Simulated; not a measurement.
# Is this MoW2C4 structure a true minimum?

It was reached by relaxing an invented guess, and it needn't be the stable form of this composition.

The calculation used DFT PBE, scalar-relativistic, plane waves, PAW. Plane waves to 420 eV, a k mesh through Γ of 10×10×10 on the computed 7-atom cell and Gaussian smearing (0.10 eV); no spin polarisation.

The cell below (7 atoms, space group I4/mmm (No. 139)) is relaxed within its symmetry.

```
Mo W C
1.0
    -2.13875    2.13875    4.25408
     2.13875   -2.13875    4.25408
     2.13875    2.13875   -4.25408
Mo W C
1 2 4
Direct
  0.00000 0.00000 0.00000
  0.25000 0.75000 0.50000
  0.75000 0.25000 0.50000
  0.73974 0.73974 0.00000
  0.26026 0.26026 0.00000
  0.00000 0.50000 0.50000
  0.50000 0.00000 0.50000
```

For the test it was strained at random (σ = 1.5 % a component), the atoms were moved at random (σ = 0.10 Å), and all was relaxed again on a coarse 6×6×6 mesh (in the run’s order of axes) with 0.20 eV smearing, with no symmetry imposed.

These runs have no spin–orbit coupling, which can matter for W.

**Question.** What happens?

**Answer.** It returns, within 1 meV/atom of the unmoved cell on that mesh and with the same symmetry when read at 0.1 Å. So it is stable against the distortions that fit this cell and that this random move excites. Modes that don't fit the cell aren't tested.

Wall times with 7 atoms in the input, where recorded: PBE single point, 4.3 s; PBE cell relaxation (2 runs), 54 s to 2.8 min each. They ran on one thread of Intel Xeon at 2.7 GHz. Launch command: `dft run input.yaml --threads 1 --pin off --max-ram 2560MiB --backend cpu --events-out ev --progress --plain --runs-dir out`. Each time covers all that its run computed. The hosts were shared with other jobs. The program was a development build.
